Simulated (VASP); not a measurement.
# CaO in VASP: relaxation of the atoms with PBE

Aim: the relaxation of the atoms of CaO with PBE.

Program: VASP 6.6.1. These are calculated values, not measurements. Logs are shortened: lines on timing, memory, paths and dates and some standing lists are left out, and cuts for length are marked.

## Step 1: Starting point

The cell holds a slab with vacuum, 8 atoms: a = 3.421 Å, b = 3.421 Å, c = 29.257 Å, α = 90.00°, β = 90.00°, γ = 90.00°.

The cell was built by a generator and needn't be a form met in nature.

## Step 2: Relaxation of the atoms, PBE

File INCAR:

```
ALGO = Normal
DIPOL = 0.5 0.5 0.500
EDIFF = 1E-6
EDIFFG = -0.01
ENCUT = 520
GGA = PE
IBRION = 2
IDIPOL = 3
ISIF = 2
ISMEAR = 0
KPAR = 2
LASPH = True
LCHARG = False
LDIPOL = True
LREAL = False
LWAVE = False
NELM = 120
NSW = 90
PREC = Accurate
SIGMA = 0.03
```

File KPOINTS:

```
k-points
0
Gamma
  8 8 1
```

File POSCAR:

```
CaO
1.0
    3.4209260200      0.0000000000      0.0000000000
    0.0000000000      3.4209260200      0.0000000000
    0.0000000000      0.0000000000     29.2568800000
Ca O
4 4
Direct
    0.0000000000      0.0000000000      0.3759799400
    0.5000000000      0.5000000000      0.4586599800
    0.0000000000      0.0000000000      0.5413400200
    0.5000000000      0.5000000000      0.6240200600
    0.5000000000      0.5000000000      0.3759799400
    0.0000000000      0.0000000000      0.4586599800
    0.5000000000      0.5000000000      0.5413400200
    0.0000000000      0.0000000000      0.6240200600
```

Potentials or basis: VASP PAW PBE potentials, release 64 (Ca_sv, O).

The run is started by

```sh
$ cat potpaw_PBE.64/Ca_sv/POTCAR potpaw_PBE.64/O/POTCAR > POTCAR
$ mpirun -np 2 vasp_std > vasp.out
```

OUTCAR:

```text
EDIFF = 1E-6
   EDIFFG = -0.01
   ENCUT = 520
   GGA = PE
   IBRION = 2
   ISIF = 2
   ISMEAR = 0
   LASPH = True
   LREAL = False
   NELM = 120
   NSW = 90
   PREC = Accurate

 ion  position               nearest neighbor table
   1  0.000  0.000  0.376-   5 2.42   5 2.42   5 2.42   5 2.42   6 2.42
   2  0.500  0.500  0.459-   6 2.42   6 2.42   6 2.42   6 2.42   7 2.42   5 2.42
   3  0.000  0.000  0.541-   7 2.42   7 2.42   7 2.42   7 2.42   8 2.42   6 2.42
   4  0.500  0.500  0.624-   8 2.42   8 2.42   8 2.42   8 2.42   7 2.42
   5  0.500  0.500  0.376-   1 2.42   1 2.42   1 2.42   1 2.42   2 2.42
   6  0.000  0.000  0.459-   2 2.42   2 2.42   2 2.42   2 2.42   3 2.42   1 2.42
   7  0.500  0.500  0.541-   3 2.42   3 2.42   3 2.42   3 2.42   4 2.42   2 2.42
   8  0.000  0.000  0.624-   4 2.42   4 2.42   4 2.42   4 2.42   3 2.42

  LATTYP: Found a simple tetragonal cell.
 ALAT       =     3.4209260200
 C/A-ratio  =     8.5523275946

  Lattice vectors:

 A1 = (   3.4209260200,   0.0000000000,   0.0000000000)
 A2 = (   0.0000000000,   3.4209260200,   0.0000000000)
 A3 = (   0.0000000000,   0.0000000000,  29.2568800000)

Analysis of symmetry for initial positions (statically):
=====================================================================
 Subroutine PRICEL returns:
 Original cell was already a primitive cell.

 Routine SETGRP: Setting up the symmetry group for a
 simple tetragonal supercell.

 Subroutine GETGRP returns: Found 16 space group operations
 (whereof  8 operations were pure point group operations)
 out of a pool of 16 trial point group operations.

The static configuration has the point symmetry C_4v.
 The point group associated with its full space group is D_4h.

Analysis of symmetry for dynamics (positions and initial velocities):
=====================================================================
 Subroutine PRICEL returns:
 Original cell was already a primitive cell.

 Routine SETGRP: Setting up the symmetry group for a
 simple tetragonal supercell.

 Subroutine GETGRP returns: Found 16 space group operations
 (whereof  8 operations were pure point group operations)
 out of a pool of 16 trial point group operations.

The dynamic configuration has the point symmetry C_4v.
 The point group associated with its full space group is D_4h.

 Subroutine INISYM returns: Found 16 space group operations
 (whereof  8 operations are pure point group operations),
 and found     1 'primitive' translations

----------------------------------------------------------------------------------------

                                     Primitive cell

  volume of cell :     342.3855

  direct lattice vectors                    reciprocal lattice vectors
     3.420926020  0.000000000  0.000000000     0.292318511  0.000000000  0.000000000
     0.000000000  3.420926020  0.000000000     0.000000000  0.292318511  0.000000000
     0.000000000  0.000000000 29.256880000     0.000000000  0.000000000  0.034179995

  length of vectors
     3.420926020  3.420926020 29.256880000     0.292318511  0.292318511  0.034179995

  position of ions in fractional coordinates (direct lattice)
     0.000000000  0.000000000  0.375979940
     0.500000000  0.500000000  0.458659980
     0.000000000  0.000000000  0.541340020
     0.500000000  0.500000000  0.624020060
     0.500000000  0.500000000  0.375979940
     0.000000000  0.000000000  0.458659980
     0.500000000  0.500000000  0.541340020
     0.000000000  0.000000000  0.624020060

  ion indices of the primitive-cell ions
   primitive index   ion index
                 1           1
                 2           2
                 3           3
                 4           4
                 5           5
                 6           6
                 7           7
                 8           8

----------------------------------------------------------------------------------------

 KPOINTS: k-points

Automatic generation of k-mesh.
[... 51 lines left out ...]
   LNONCOLLINEAR =      F non collinear calculations
   LSORBIT =      F    spin-orbit coupling
   LASPH  =      T    aspherical Exc in radial PAW
   ENCUT  =  520.0 eV  38.22 Ry    6.18 a.u.   6.36  6.36 54.40*2*pi/ulx,y,z
   NELM   =    120;   NELMIN=  2; NELMDL= -5     # of ELM steps
   EDIFF  = 0.1E-05   stopping-criterion for ELM
   LREAL  =      F    real-space projection
   EDIFFG = -.1E-01   stopping-criterion for IOM
   NSW    =     90    number of steps for IOM
   IBRION =      2    ionic relax: 0-MD 1-quasi-New 2-CG
   NFREE  =      1    steps in history (QN), initial steepest desc. (CG)
   ISIF   =      2    stress and relaxation
   ISYM   =      2    0-nonsym 1-usesym 2-fastsym
   POTIM  = 0.5000    time-step for ionic-motion
   TEBEG  =    0.0;   TEEND  =   0.0 temperature during run
   PSTRESS=    0.0 pullay stress
   NELECT =      64.0000    total number of electrons
   NUPDOWN=      -1.0000    fix difference up-down
   EMIN   =  10.00;   EMAX   =-10.00  energy-range for DOS
   EFERMI =   0.00;   METHOD = LEGACY
   ISMEAR =     0;   SIGMA  =   0.03  broadening in eV -4-tet -1-fermi 0-gaus
   EFERMI_NEDOS =   21; number of points for ismear=-14 and -15
   IALGO  =     38    algorithm
   IMIX   =      4    mixing-type and parameters
     AMIX     =   0.40;   BMIX     =  1.00
     AMIX_MAG =   1.60;   BMIX_MAG =  1.00
  volume/ion in A,a.u.               =      42.80       288.82
  Fermi-wavevector in a.u.,A,eV,Ry     =   0.936044  1.768867 11.921136  0.876179
  Thomas-Fermi vector in A             =   2.063014
   LORBIT       =      0    0 simple, 1 ext, 2 COOP (PROOUT), +10 PAW based schemes
   GGA     = PE    functional components
   LHFCALC =     F    Hartree Fock is set to
   AEXX    =    0.0000 exact exchange contribution
   IVDW    =     0    specifies the selected vdW correction
   LEPSILON=     F    determine dielectric tensor
   LRPA    =     F    only Hartree local field effects (RPA)
 conjugate gradient relaxation of ions
 non-spin polarized calculation
 Gauss-broadening in eV      SIGMA  =   0.03
  energy-cutoff  :      520.00
  volume of cell :      342.39
 maximum number of plane-waves:      9280
 NGX is ok and might be reduce to    28
   NGX = 13   NGY = 13   NGZ =109

--------------------------------------- Ionic step        1  -------------------------------------------

 number of electron      63.9999977 magnetization

 Free energy of the ion-electron system (eV)
  ---------------------------------------------------
  ext. energy  EPLUGINS =         0.00000000
  ---------------------------------------------------
  free energy    TOTEN  =       -50.27634175 eV

  energy without entropy =      -50.27634175  energy(sigma->0) =      -50.27634175

------------------------ aborting loop because EDIFF is reached ----------------------------------------

  FORCE on cell =-STRESS in cart. coord.  units (eV):
  Direction    XX          YY          ZZ          XY          YZ          ZX
  --------------------------------------------------------------------------------------
  -------------------------------------------------------------------------------------
  Total       -3.1314492     -3.1314492     -1.1684281      0.0000000      0.0000000     -0.0000000
  in kB      -14.6534733    -14.6534733     -5.4676060      0.0000000      0.0000000     -0.0000000
  external PRESSURE =     -11.5915175 kB  Pullay stress =       0.0000000 kB
[... 107 lines left out ...]
  FREE ENERGIE OF THE ION-ELECTRON SYSTEM (eV)
  ---------------------------------------------------
  free  energy   TOTEN  =       -50.2879038490 eV

  energy  without entropy=      -50.2879038490  energy(sigma->0) =      -50.28790385

[... ionic steps 4 to 10 ...]

--------------------------------------- Ionic step       11  -------------------------------------------

 number of electron      63.9999990 magnetization

------------------------ aborting loop because EDIFF is reached ----------------------------------------
[... 37 lines left out ...]
--------------------------------------- Ionic step       12  -------------------------------------------

 number of electron      63.9999990 magnetization

 dipolmoment           0.000000      0.000000     -0.000000 electrons x Angstroem

------------------------ aborting loop because EDIFF is reached ----------------------------------------

  FORCE on cell =-STRESS in cart. coord.  units (eV):
  Direction    XX          YY          ZZ          XY          YZ          ZX
  --------------------------------------------------------------------------------------
  -------------------------------------------------------------------------------------
  Total       -2.7863141     -2.7863141     -0.1633868      0.0000000      0.0000000     -0.0000000
  in kB      -13.0384296    -13.0384296     -0.7645612      0.0000000      0.0000000     -0.0000000
  external PRESSURE =      -8.9471401 kB  Pullay stress =       0.0000000 kB
[... 29 lines left out ...]
--------------------------------------- Ionic step       13  -------------------------------------------

 number of electron      63.9999990 magnetization

 dipolmoment           0.000000      0.000000      0.000000 electrons x Angstroem

 Free energy of the ion-electron system (eV)
  ---------------------------------------------------
  ext. energy  EPLUGINS =         0.00000000
  ---------------------------------------------------
  free energy    TOTEN  =       -50.29071318 eV

  energy without entropy =      -50.29071318  energy(sigma->0) =      -50.29071318

 E-fermi :  -1.7436     XC(G=0):  -3.9249

 val. band max:       -1.9190135064   @ k =   0.0000   0.0000   0.0000
 cond. band min:       0.9680612635   @ k =   0.0000   0.0000   0.0000
 fundamental gap:      2.8870747698
 Fermi energy:        -1.7436255283

 k-point     1 :       0.0000    0.0000    0.0000
  band No.  band energies     occupation
      1     -40.0930      2.00000
      2     -40.0926      2.00000
      3     -39.6726      2.00000
      4     -39.6125      2.00000
      5     -21.4022      2.00000
      6     -21.3772      2.00000
[... 604 lines left out ...]
     37       4.5101      0.00000
     38       4.5101      0.00000

------------------------ aborting loop because EDIFF is reached ----------------------------------------

 vacuum level on the upper side and lower side of the slab       (xc-potential included)        -0.006        -0.006

  FORCE on cell =-STRESS in cart. coord.  units (eV):
  Direction    XX          YY          ZZ          XY          YZ          ZX
  --------------------------------------------------------------------------------------
  -------------------------------------------------------------------------------------
  Total       -2.7773905     -2.7773905     -0.1395157      0.0000000      0.0000000     -0.0000000
  in kB      -12.9966716    -12.9966716     -0.6528575      0.0000000      0.0000000     -0.0000000
  external PRESSURE =      -8.8820669 kB  Pullay stress =       0.0000000 kB
[... 23 lines left out ...]
  FREE ENERGIE OF THE ION-ELECTRON SYSTEM (eV)
  ---------------------------------------------------
  free  energy   TOTEN  =       -50.2907131782 eV

  energy  without entropy=      -50.2907131782  energy(sigma->0) =      -50.29071318

 reached required accuracy - stopping structural energy minimisation

 vacuum level on the upper side and lower side of the slab         2.113         2.113
```

Wall time 14 min (2 MPI ranks of Intel Xeon Platinum 8488C (Sapphire Rapids), shared host); peak memory 0.52 GiB.

Results:

```yaml
Free_energy: -50.2907 eV
Energy_gained_by_relaxing: 1.8 meV/atom
Ionic_steps: 13
Largest_force_after_relaxing: 0.009 eV/Å
Band_gap_on_the_k_mesh: 2.89 eV, direct
```

Forces in eV/Å, atoms in the order of the input:
```
Ca   0.000  0.000  0.000
Ca   0.000  0.000 -0.009
Ca   0.000  0.000  0.009
Ca   0.000  0.000  0.000
O    0.000  0.000  0.004
O    0.000  0.000  0.006
O    0.000  0.000 -0.006
O    0.000  0.000 -0.004
```

Step by step:
```csv
step,energy change (eV),largest force (eV/Å),pressure (GPa)
1,0.0000,0.1955,-1.16
2,-0.0063,0.1323,-1.13
3,-0.0116,0.0935,-1.05
4,-0.0127,0.0449,-1.01
5,-0.0127,0.0507,-1.01
6,-0.0132,0.0399,-0.99
7,-0.0141,0.0303,-0.93
8,-0.0131,0.0643,-0.81
9,-0.0142,0.0328,-0.90
10,-0.0143,0.0200,-0.89
11,-0.0144,0.0131,-0.89
12,-0.0144,0.0130,-0.89
13,-0.0144,0.0092,-0.89
```

Final structure:
```
CELL_PARAMETERS angstrom
3.42093 0.00000 0.00000
0.00000 3.42093 0.00000
0.00000 0.00000 29.25688
ATOMIC_POSITIONS crystal
Ca 0.00000 0.00000 0.37703
Ca 0.50000 0.50000 0.45855
Ca 0.00000 0.00000 0.54145
Ca 0.50000 0.50000 0.62297
O 0.50000 0.50000 0.37765
O 0.00000 0.00000 0.45810
O 0.50000 0.50000 0.54190
O 0.00000 0.00000 0.62235
```
